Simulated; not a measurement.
Wanted: the native input for a run.

```yaml
Task: single point
Functional: PBE
Potentials_or_basis: built-in PAW
Cutoff: "420 eV (not typed: the program's choice for these potentials)"
k_mesh: 7 × 7 × 7
Occupations: gaussian, width 0.018 eV
Spin: no spin polarisation
```

Crystal: SnS.

```
Sn S
1.0
     3.66318    0.00000    0.00000
     0.00000    3.66318    0.00000
     0.00000    0.00000    3.66318
Sn S
1 1
Direct
  0.00000 0.00000 0.00000
  0.50000 0.50000 0.50000
```

The cell was built by a generator and needn't be a form met in nature.

One way to write it, as run:

input.yaml

```yaml
crystal:
  lattice:
    - [3.66317621, 0.0, 0.0]
    - [0.0, 3.66317621, 0.0]
    - [0.0, 0.0, 3.66317621]
  atoms:
    - { symbol: Sn, position: [0.0, 0.0, 0.0] }
    - { symbol: S, position: [0.5, 0.5, 0.5] }
hamiltonian:
  xc: pbe
  pseudopotentials: { kind: paw }
kpoints:
  mp_grid: { grid: [7, 7, 7] }
scf:
  occupations: { method: gaussian, width: 0.018 }
output:
  forces: true
  stress: true
  eigenvalues: true
```

Potentials or basis: built-in PAW.

Command:

```console
$ dft run input.yaml --threads 2 --pin off --max-ram 5632MiB --backend cpu --events-out ev --progress --plain --runs-dir out
```

Results of the run:

| Quantity | Value |
| --- | --- |
| Pressure | -4.6 GPa |
| Band gap on the k mesh | none (metal or under the smearing width) |

It took 0.64 s on 2 threads of Arm Neoverse V1 (shared host), peak memory 0.28 GiB.
